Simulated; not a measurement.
**How settings move the G0W0 gap of MgF2 (fluorite)**

Fluorite MgF2, relaxed with r2SCAN; one-shot G0W0 without spin-orbit coupling. Values at 0 K without nuclear motion; spin polarisation is off, and the phase may be a hypothetical one.

```cif
data_structure
_symmetry_space_group_name_H-M 'Fm-3m'
_symmetry_Int_Tables_number 225
_cell_length_a 4.9227
_cell_length_b 4.9227
_cell_length_c 4.9227
_cell_angle_alpha 90.000
_cell_angle_beta 90.000
_cell_angle_gamma 90.000
_cell_volume 119.29
loop_
_atom_site_label
_atom_site_type_symbol
_atom_site_symmetry_multiplicity
_atom_site_Wyckoff_symbol
_atom_site_fract_x
_atom_site_fract_y
_atom_site_fract_z
_atom_site_occupancy
Mg1 Mg 4 a 0.00000 0.00000 0.00000 1
F1 F 8 c 0.25000 0.75000 0.75000 1
```

Gaps are read over the mesh points alone. G0W0 values are finite-basis, finite-mesh values.
```json
{"start": "PBE", "potentials": "PAW", "frequency model": "contour deformation", "mesh": "4×4×4", "empty bands": "48", "screening cutoff (eV)": "80", "Kohn-Sham gap (eV)": "6.50", "G0W0 gap (eV)": "10.16", "rough cost": "5 core-seconds"}
{"start": "PBE", "potentials": "PAW", "frequency model": "contour deformation", "mesh": "4×4×4", "empty bands": "112", "screening cutoff (eV)": "140", "Kohn-Sham gap (eV)": "6.50", "G0W0 gap (eV)": "10.26", "rough cost": "12 core-seconds"}
{"start": "PBE", "potentials": "PAW", "frequency model": "contour deformation", "mesh": "4×4×4", "empty bands": "206", "screening cutoff (eV)": "210", "Kohn-Sham gap (eV)": "6.50", "G0W0 gap (eV)": "10.43", "rough cost": "40 core-seconds"}
{"start": "HSE06", "potentials": "PAW", "frequency model": "contour deformation", "mesh": "4×4×4", "empty bands": "112", "screening cutoff (eV)": "140", "Kohn-Sham gap (eV)": "8.70", "G0W0 gap (eV)": "11.23", "rough cost": "30 core-seconds"}
{"start": "LDA", "potentials": "PAW", "frequency model": "contour deformation", "mesh": "4×4×4", "empty bands": "112", "screening cutoff (eV)": "140", "Kohn-Sham gap (eV)": "6.18", "G0W0 gap (eV)": "10.24", "rough cost": "12 core-seconds"}
{"start": "r2SCAN", "potentials": "PAW", "frequency model": "contour deformation", "mesh": "4×4×4", "empty bands": "112", "screening cutoff (eV)": "140", "Kohn-Sham gap (eV)": "7.34", "G0W0 gap (eV)": "10.69", "rough cost": "15 core-seconds"}
{"start": "PBE", "potentials": "PAW", "frequency model": "Godby-Needs pole", "mesh": "4×4×4", "empty bands": "112", "screening cutoff (eV)": "140", "Kohn-Sham gap (eV)": "6.50", "G0W0 gap (eV)": "10.27", "rough cost": "14 core-seconds"}
{"start": "PBE", "potentials": "PAW", "frequency model": "contour deformation", "mesh": "6×6×6", "empty bands": "48", "screening cutoff (eV)": "80", "Kohn-Sham gap (eV)": "6.50", "G0W0 gap (eV)": "10.14", "rough cost": "26 core-seconds"}
{"start": "PBE", "potentials": "norm-conserving", "frequency model": "contour deformation", "mesh": "4×4×4", "empty bands": "112", "screening cutoff (eV)": "140", "Kohn-Sham gap (eV)": "6.47", "G0W0 gap (eV)": "10.21", "rough cost": "30 core-seconds"}
```

The quasiparticle gap on this mesh is 10.43 eV (X to Γ), against 6.50 eV from PBE: +3.93 eV. Renormalisation factors Z lie between 0.81 and 0.89.

Raising bands and cutoff together moves the gap by +0.10 eV (80 to 140 eV), then +0.17 eV (140 to 210 eV); the last step is still large, so the basis limit isn't reached. Starting from HSE06 (8.70 eV against PBE's 6.50 eV) gives 11.23 eV, +0.97 eV from G0W0@PBE at the same screening cutoff. Starting from LDA (6.18 eV against PBE's 6.50 eV) gives 10.24 eV, -0.02 eV from G0W0@PBE at the same screening cutoff. Starting from r2SCAN (7.34 eV against PBE's 6.50 eV) gives 10.69 eV, +0.43 eV from G0W0@PBE at the same screening cutoff. The Godby-Needs plasmon pole differs from contour deformation by +0.01 eV. A 6×6×6 mesh in place of 4×4×4 changes the opening over PBE by -0.01 eV (the gap on the mesh by -0.02 eV). Norm-conserving potentials (wave cutoff 1320 eV against 420 eV) shift the quasiparticle gap by -0.05 eV and the PBE gap by -0.03 eV. r2SCAN runs take a wave cutoff of 500 eV.

Hardware for the timed runs behind this: 2 threads of Arm Neoverse V1. The hosts were shared with other jobs. The program was a development build.
